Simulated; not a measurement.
Level of theory: DFT PBE, scalar-relativistic, plane waves, PAW. Settings: cutoff 420 eV, Γ-centred meshes spaced at most about 0.3 Å⁻¹, and about 0.25 Å⁻¹ or finer for metals (2π included), Gaussian smearing. No spin polarisation.

All energies are static (0 K, no zero-point motion).

Compare these two cells of HfPd2N4, each relaxed at this level.

A.

```
Hf Pd N
1.0
    -4.21495    4.21495    2.30605
     4.21495   -4.21495    2.30605
     4.21495    4.21495   -2.30605
Hf Pd N
2 4 8
Cartesian
  0.0000 4.2149 1.1530
  0.0000 0.0000 0.0000
  2.1075 -1.3943 1.7295
  2.1075 5.6093 -0.5765
  1.3943 2.1075 2.8826
  2.8206 2.1075 0.5765
  1.7817 0.0747 3.3985
  2.4333 4.1403 1.0925
  4.2896 2.4333 -1.0925
  4.1403 -1.7817 2.2455
  2.4333 0.0747 0.0605
  4.2896 1.7817 2.2455
  5.9966 -0.0747 0.0605
  -0.0747 1.7817 1.2136
```

B.

```
Hf Pd N
1.0
    -3.08527    3.27107    4.21832
     3.08527   -3.27107    4.21832
     3.08527    3.27107   -4.21832
Hf Pd N
2 4 8
Direct
  0.00000 0.50000 0.50000
  0.50000 0.50000 0.00000
  0.60851 0.85851 0.75000
  0.00000 0.00000 0.50000
  0.39149 0.14149 0.25000
  0.00000 0.50000 0.00000
  0.23071 0.75894 0.47178
  0.74955 0.73008 0.48053
  0.78716 0.75894 0.02822
  0.74955 0.26902 0.01947
  0.21284 0.24106 0.97178
  0.25045 0.26992 0.51947
  0.25045 0.73098 0.98053
  0.76929 0.24106 0.52822
```

Task: Which is lower in energy, and by how much?

Result: A is lower, by 156 meV/atom. A has space group I-42d (No. 122), 11.7 Å³/atom and no gap on its mesh; B has space group Imma (No. 74), 12.2 Å³/atom and no gap. Counting N atoms around Hf and Pd (those within 1.25 times the shortest such distance or 1.15 times the sum of covalent radii, 1.27 where that leaves under three; a plus sign parts nearer from farther groups; a slash parts the counts of unlike sites), A has Hf 4+4, Pd 4 and B has Hf 6, Pd 4/6. A holds N–N pairs (shortest 1.43 Å); in B the shortest N–N distance is 2.84 Å. The denser one is the lower, and pressure would at first widen the difference. Even the lower one lies +0.18 eV/atom against the reference forms of the elements (uncorrected), so neither is stable at this level. In A, around Hf lie 4 N at 2.16 Å, 4 N at 2.44 Å and 4 Pd at 3.06 Å; Pd has 4 N at 2.13–2.25 Å, 2 Pd at 2.71 Å, 4 N at 2.90–2.98 Å and 2 Hf at 3.06 Å; N has 1 N at 1.43 Å, 2 Pd at 2.13–2.25 Å, 1 Hf at 2.16 Å and 1 Hf at 2.44 Å. In B, around Hf lie 6 N at 2.17–2.19 Å, 4 Pd at 3.08 Å, 2 Hf at 3.27 Å and 2 Pd at 3.44 Å; around Pd on a site of symmetry mm2 lie 4 N at 2.00–2.04 Å, 2 N at 3.34 Å, 2 Hf at 3.44 Å and 2 N at 3.54 Å; N on its first site has 3 Pd at 2.00–2.12 Å and 1 Hf at 2.19 Å; 2 more sites not described. Both come from invented guesses.

Spin–orbit coupling, which can matter for Hf, is left out. Cells relaxed within their symmetry can be saddle points.
